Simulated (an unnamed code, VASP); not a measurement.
# Ge3N4: VASP beside the unnamed code

```xyz
7
Lattice="4.1552 0.0000 0.0000 0.0000 4.1552 0.0000 0.0000 0.0000 4.1552" Properties=species:S:1:pos:R:3 pbc="T T T"
Ge    2.0776    2.0776    0.0000
Ge    0.0000    2.0776    2.0776
Ge    2.0776    0.0000    2.0776
N     2.0776    2.0776    2.0776
N     2.0776    0.0000    0.0000
N     0.0000    2.0776    0.0000
N     0.0000    0.0000    2.0776
```

Change from the starting cell: species swapped into the W3N4 type (Pm-3m, No. 221).

Alike in both runs: functional PBE; k mesh 10 × 10 × 10; occupations gaussian, width 0.1 eV; no spin polarisation.

The unnamed code relaxed the structure, and its values are those at the end. VASP's run is a single point on that final structure, the one shown.

|  | VASP | unnamed code |
| --- | --- | --- |
| version | VASP 6.6.1 | unnamed code |
| potentials or method | VASP PAW PBE potentials, release 64 (Ge_d, N) | scalar-relativistic, plane waves, PAW |
| plane-wave cutoff (eV) | 520 | 420 |
| valence electrons in the cell | 62 | 62 |

The unnamed code gave:

- gap on the k mesh at the Fermi level (eV): none
- pressure (GPa): 0.0

Q: What did VASP give for the same quantities?

A: gap on the k mesh at the Fermi level (eV): none; pressure (GPa): 0.3.

A gap of «none» marks a metal or a gap that the smearing closes. The functional is the same, so the differences come from potentials, cutoffs and numerics.
